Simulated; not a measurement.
## CrBrO, a strained cell with displaced atoms

```
Cr O Br
1.0
     3.90418    0.01565   -0.02155
     0.01310    3.30532    0.01109
    -0.04664    0.02868    8.39058
Cr O Br
2 2 2
Direct
  0.23111 0.22357 0.12065
  0.72743 0.80850 0.90646
  0.22359 0.79030 0.93593
  0.78518 0.26527 0.02531
  0.24671 0.76348 0.31340
  0.76292 0.37023 0.67699
```

Method: LDA, non-collinear spin; PAW, plane waves to 420 eV, 5×5×2 (shifted by 0.5, 0, 0.5 steps) mesh, fermi-dirac occupations (width 0.0523 eV), atoms fixed.

Magnetic state (reached from a saved solution, and it need not be the lowest): Cr1 along (0.87, -0.49, 0.00), Cr2 along (-0.87, 0.49, 0.00).

**Question.** Is it stable against the elements?

**Answer.** -1.16 eV an atom against the elements' usual phases (free molecules for gases, crystals otherwise, with no correction for O₂ or N₂), so it is bound against them; other compounds may still compete. Relaxing would lower it.

**Question.** Is the cell too large or too small?

**Answer.** The pressure is -4.1 GPa (compression positive), so with the atoms held at these fractions the cell would first shrink; the forces are large, so a full relaxation may end otherwise. The principal stresses -8.2, -3.7, -0.5 GPa differ, so its shape would change too.

**Question.** Is there a gap?

**Answer.** Counting bands on this mesh leaves a gap of 0.22 eV, but it is narrow, so a finer mesh and a narrower smearing would have to settle it.

**Question.** Where is the largest force?

**Answer.** The largest is on Cr1: 5.02 eV/Å, components (0.19, 1.19, -4.88). It makes 68° with the line to a nearest neighbour, O4 at 1.91 Å.

Origin: a strained cell with displaced atoms, so it need not be a known compound. Caveats: semilocal functionals often miss the gap of such magnets; the k mesh is coarse if the cell is a metal; atoms or cell far from equilibrium; the gap is not wide against the smearing.

The run behind this (6 atoms in its input) took 64 s on 2 threads (processor not recorded). The program was a development build.
